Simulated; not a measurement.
# Kick test of a cell of CrB

The structure comes from a generated guess, relaxed at this level; another structure or a mixture of phases may lie lower.

These are results of DFT PBE, scalar-relativistic, plane waves, PAW, not measurements. Plane waves to 420 eV, a k mesh through Γ of 18×18×18 on the computed 2-atom cell and Gaussian smearing (0.10 eV); no spin polarisation.

The cell below (2 atoms, space group Fm-3m (No. 225)) is relaxed within its symmetry.

```
Cr B
1.0
     0.00000    2.07968    2.07968
     2.07968    0.00000    2.07968
     2.07968    2.07968    0.00000
Cr B
1 1
Direct
  0.50000 0.50000 0.50000
  0.00000 0.00000 0.00000
```

For the test a repeat of it with 8 atoms (edges 2.94, 5.09, 5.09 Å) was strained at random (σ = 1.5 % a component), the atoms were moved at random (σ = 0.10 Å), and all was relaxed again on a coarse 8×4×4 mesh (in the run’s order of axes) with 0.20 eV smearing, with no symmetry imposed.

Trial moments died out on the coarse mesh, so the last step has no spin; another magnetic start might hold.

Question: Is the structure stable against such a distortion?

Answer: It returns, within 1 meV/atom of the unmoved cell on that mesh and with the same symmetry when read at 0.1 Å. No instability shows in this cell; modes of other wave vectors, which need another repeat, aren't tested.

Wall time of the runs, where recorded: PBE single point (8 atoms), 9.6 s; PBE cell relaxation (3 runs, 2 to 8 atoms), 20 s to 3.1 min each. They ran on one thread of Arm Neoverse N1. Launch command: `dft run input.yaml --threads 1 --pin off --max-ram 2560MiB --backend cpu --events-out ev --progress --plain --runs-dir out`. This isn't a like-for-like benchmark. The hosts were shared, and the program was a development build.
